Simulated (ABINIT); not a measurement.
Runs of ABINIT 10.8.3 (patched build) on VAs. It takes space group Pm-3m (No. 221, cubic). The conventional cell has a = 3.068 Å, b = 3.068 Å, c = 3.068 Å, α = 90.00°, β = 90.00°, γ = 90.00°. V (site symmetry m-3m) is surrounded by 8 As at 2.66 Å. As (site symmetry m-3m) has 8 V at 2.66 Å as nearest neighbours. The cell was built by a generator and needn't be a form met in nature.

```tsv
task	U	cell	k mesh	double counting (usepawu)	stop of the response cycle (tolvrs)	acoustic sum rule (asr)	cell freedom (optcell)	optimiser (ionmov)	gap on the mesh (eV)	pressure (GPa)	moment (μB)
phonons	V d U = 6.2 eV, J = 0.9 eV	volume scaled by 1.08	8 × 8 × 8, shifted	1	1e-08	1	-	-	-	(a)	2.51
single point	V d U = 4.5 eV, J = 0.9 eV	cell relaxed	7 × 7 × 7	4	-	-	-	-	none	0.0	2.23
relaxation of cell and atoms	V d U = 4.5 eV, J = 0.9 eV	relaxed	7 × 7 × 7	4	-	-	2	2	none	0.0	2.23
single point	V d U = 6.2 eV, J = 0.9 eV	cell stretched	7 × 7 × 7	1	-	-	-	-	none	4.3	2.85
```

Alike in all rows: level LDA+U; potentials or basis JTH PAW LDA v2.0 sp; spin collinear, ferromagnetic start; cutoff (eV) 408; smearing fermi-dirac 0.05 eV.

Task: Fill in the values left out.

Result: (a) 1.5.

Caveats: this set keeps more shells in the core, which shifts pressures and gaps; the U is typed as a test and isn't derived for this compound.

A k mesh can miss the band edges, and the runs leave out spin-orbit coupling on As.

A gap of «none» marks a metal or a gap under the smearing width.

Wall-clock times: LDA+U single point (2 runs, 2 atoms), 9.7 to 10 s each; LDA+U cell relaxation (2 atoms), 38 s; LDA+U phonon run, 74 s. They ran on one thread of Arm Neoverse V2. Each time covers all that its run computed. The hosts were shared with other jobs, which can slow a run.
